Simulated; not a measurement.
# GaN and its competing phases

Computed with an electronic-structure code, DFT PBE, scalar-relativistic, plane waves, PAW. Settings: cutoff 420 eV, Γ-centred meshes spaced at most about 0.3 Å⁻¹ (2π included), Gaussian smearing. No spin polarisation.

Formation energies are uncorrected and refer to the elements' standard structures at the same level (N₂ as a molecule).

These are static total energies at zero pressure.

The competitors are the elements and 1 reference phase of this chemical system (from databases or known types: GaN), relaxed at the same level; other known phases may be missing.

The candidate was reached from: 4-connected net, two elements alternating.

```cif
data_structure
_symmetry_space_group_name_H-M 'P6_3mc'
_symmetry_Int_Tables_number 186
_cell_length_a 3.2168
_cell_length_b 3.2168
_cell_length_c 15.7475
_cell_angle_alpha 90.000
_cell_angle_beta 90.000
_cell_angle_gamma 120.000
_cell_volume 141.12
loop_
_atom_site_label
_atom_site_type_symbol
_atom_site_symmetry_multiplicity
_atom_site_Wyckoff_symbol
_atom_site_fract_x
_atom_site_fract_y
_atom_site_fract_z
_atom_site_occupancy
Ga1 Ga 2 a 0.00000 0.00000 0.18753 1
Ga2 Ga 2 b 0.33333 0.66667 0.52071 1
Ga3 Ga 2 b 0.33333 0.66667 0.85398 1
N1 N 2 a 0.00000 0.00000 0.31265 1
N2 N 2 b 0.33333 0.66667 0.97921 1
N3 N 2 b 0.33333 0.66667 0.64592 1
```

Q: Is it stable, and against what?

A: Too close to call. Its formation energy is -0.439 eV/atom. The lowest competing phase at this composition is this:

```csv
phase,space group,source,share of atoms,ΔE_f (eV/atom)
GaN,P6_3mc (No. 186),Materials Project,1.0000,-0.443
```

The candidate lies level with this phase within the noise. The candidate matches no cell in the subsets of the Crystallography Open Database and the Materials Project at hand.
